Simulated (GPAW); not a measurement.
Runs of GPAW 26.7.0 on GaF. Symmetry: P4/mmm, No. 123, tetragonal system. The conventional cell has a = 2.888 Å, b = 2.888 Å, c = 3.916 Å, α = 90.00°, β = 90.00°, γ = 90.00°. Ga (site symmetry 4/mmm) is surrounded by 8 F at 2.83 Å and 4 Ga at 2.89 Å. F (site symmetry 4/mmm) has 8 Ga at 2.83 Å and 4 F at 2.89 Å as nearest neighbours. The cell was built by a generator and needn't be a form met in nature.

```csv
level,potentials or basis,pressure (GPa)
revPBE,"the program's PAW data sets (release 1.2.1) made for this functional, pw",-3.3
r2SCAN,"GPAW PAW data sets (gpaw-data 1.2.1), pw",-8.0
LDA,"the program's PAW data sets (release 1.2.1) made for this functional, pw",-11.1
RPBE,"the program's PAW data sets (release 1.2.1) made for this functional, pw",(a)
```

Alike in all rows: task band structure; no spin polarisation; cell as given; k mesh 9 × 9 × 7; cutoff (eV) 800; smearing fermi-dirac 0.05 eV.

Q: Estimate the missing entries.

A: (a) -2.6.

Caveats: the PAW data sets were made with another functional, which shifts forces and pressure a little (some runs).

Runs at the PBE level aren't shown here.

Wall times with 2 atoms in the input: LDA band structure, 38 s; RPBE band structure, 38 s; revPBE band structure, 39 s; r2SCAN band structure, 1.8 min. They ran on one thread of Arm Neoverse V1. The times give a sense of scale, and aren't a controlled comparison. The hosts were shared with other jobs, which can slow a run.
